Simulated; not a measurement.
AcB12 in the UB12-type structure

Computed with an electronic-structure code (plane waves, PAW, 600 eV cutoff): PBE, scalar-relativistic, no spin polarisation, 6×6×6 k-mesh, Gaussian smearing of 0.05 eV. The datasets are the program's generated set soft_2.

Space group Fm-3m (No. 225). a = 7.723 Å, b = 7.723 Å, c = 7.723 Å, α = 90.00°, β = 90.00°, γ = 90.00°
```csv
atom,site,symmetry,x,y,z
Ac,4a,m-3m,0.0000,0.0000,0.0000
B,48i,m.m2,0.0000,0.1673,0.6673
```

The structure was built from a prototype; whether the compound forms in it isn't claimed.

The cell above was scaled in volume, and the atoms were relaxed at each volume within its symmetry. Energies are counted from the cell above.

| V (Å³/atom) | ΔE (meV/atom) | P (GPa) |
| --- | --- | --- |
| 8.50 | 9.7 | 9.1 |
| 8.68 | 2.3 | 4.3 |
| 8.86 | 0.0 | 0.0 |
| 9.04 | 2.2 | -4.0 |
| 9.21 | 8.6 | -7.5 |
| 9.48 | 25.2 | -12.3 |

(1) What do the points give for the equilibrium volume, the bulk modulus and its pressure derivative (third-order Birch–Murnaghan)?

Answer:

(1) V0 = 8.86 Å³/atom, B0 = 207 GPa, B0′ = 3.7.

B0·V0 = 206.5 GPa × 8.86 Å³ = 11.42 eV/atom sets the scale: near the minimum ΔE ≈ ½ B0 V0 x², with x = V/V0 − 1, and a pressure of 2.1 GPa squeezes the volume by about 1 %. At the ends of the curve: x = −4.0 % predicts 9.1 meV/atom and the run gives 9.7; x = +7.0 % predicts 28.0 meV/atom and the run gives 25.2. Compression costs more and expansion less than the parabola says, since the crystal stiffens as it shrinks; B0′ measures that.

Spin–orbit coupling, which matters for such heavy elements, is left out. The cell is a metal with an odd number of electrons, and spin polarisation wasn't tried.

Wall time of the runs with 13 atoms in the input, where recorded: PBE relaxation (5 runs), 17 to 28 s each; PBE single point, 24 s. They ran on 8 threads (processor not recorded). The times give a sense of scale, and aren't a controlled comparison. The program was a development build.
